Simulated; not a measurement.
# NaFeAs: the cost of one run

Computed with the Python package of the program. Level of theory: DFT PBEsol+D3(BJ), plane waves, PAW.

### 1 The system

The structure is tetragonal, space group P4/nmm (No. 129). Conventional cell: a = 3.877 Å, b = 3.877 Å, c = 7.322 Å, α = 90.00°, β = 90.00°, γ = 90.00°. Around Na (site symmetry 4mm) lie 5 As at 2.94 to 3.14 Å and 4 Fe at 3.26 Å. Fe (site symmetry -4m2) is surrounded by 4 As at 2.49 Å and 4 Fe at 2.74 Å. As (site symmetry 4mm) is surrounded by 4 Fe at 2.49 Å and 5 Na at 2.94 to 3.14 Å.

No structure file is read: the coordinates are typed or built in the script.

### 2 The code

Input file jij_nafeas.py:

```python
# -*- coding: utf-8 -*-
"""Heisenberg exchange couplings of NaFeAs."""

from dataclasses import dataclass
import warnings

import dft as az
import numpy as np


@dataclass
class Options:
    ecut: int = 420
    smearing: str = "gaussian"
    width_ev: float = 0.05
    k_length: int = 23
    xc: str = "pbesol"
    dispersion: str = "d3bj"


cfg = Options()

warnings.simplefilter("ignore", az.DeckWarning)

structure = (
    az.Lattice.of((3.87677, 0.0, 0.0), (0.0, 3.87677, 0.0), (0.0, 0.0, 7.32217))
    .atom("Na", (0.0, 0.5, 0.35718))
    .atom("Na", (0.5, 0.0, 0.64282))
    .atom("Fe", (0.0, 0.0, 0.0))
    .atom("Fe", (0.5, 0.5, 0.0))
    .atom("As", (0.5, 0.0, 0.21372))
    .atom("As", (0.0, 0.5, 0.78628))
    .moments(Fe=2.4)
)

setup = structure.calculation()
setup = setup.basis(cfg.ecut)
setup = setup.occupations(cfg.smearing, width=cfg.width_ev)
setup = setup.spin("collinear").kpoints(length=cfg.k_length)
setup = setup.functional(cfg.xc, dispersion=cfg.dispersion).eigenstates(nscf_kmesh=(6, 6, 3))
setup = setup.exchange_couplings(magnetic=["Fe"])
couplings = setup.run(threads=1, pin="off").exchange_couplings().to_plain()
for atom in couplings["atoms"]:
    print(atom["site"]["symbol"], atom["role"], "moment", round(atom["moment_mub"], 3), "muB")
shells = {}
for pair in couplings["pairs"]:
    key = (pair["site"], pair["partner"], round(float(np.linalg.norm(pair["displacement_ang"])), 2))
    shells.setdefault(key, []).append(1000 * pair["coupling_ev"])
print("site partner distance (A)  count  mean J (meV)")
for (i, j, d), values in sorted(shells.items(), key=lambda item: item[0][2])[:8]:
    print(f"{i:4d} {j:7d} {d:12.2f} {len(values):6d} {np.mean(values):13.3f}")
print("mean-field order:", couplings["mean_field_order"])
```

### 3 The calls as engine input

The engine receives this input:

```yaml
crystal:
  lattice:
    - [3.87677, 0.0, 0.0]
    - [0.0, 3.87677, 0.0]
    - [0.0, 0.0, 7.32217]
  atoms:
    - { symbol: Na, position: [0.0, 0.5, 0.35718] }
    - { symbol: Na, position: [0.5, 0.0, 0.64282] }
    - { symbol: Fe, position: [0.0, 0.0, 0.0] }
    - { symbol: Fe, position: [0.5, 0.5, 0.0] }
    - { symbol: As, position: [0.5, 0.0, 0.21372] }
    - { symbol: As, position: [0.0, 0.5, 0.78628] }
basis:
  ecutwfc: 420.0
kpoints:
  mp_grid:
    grid: [6, 6, 3]
hamiltonian:
  xc: pbesol
  dispersion: d3bj
magnetization:
  spin_polarized: true
  per_species:
    Fe: 2.4
scf:
  occupations:
    method: gaussian
    width: 0.05
output:
  eigenstates:
    nscf_kmesh:
      grid: [6, 6, 3]
    exchange_couplings:
      magnetic:
        - { species: Fe }
```

### 4 Launch

On the command line:

```
> python jij_nafeas.py
```

Q: Estimate wall time and peak memory on 1 thread of Arm Neoverse V1, shared host.

About 2.3 min, with a peak of 0.96 GiB.
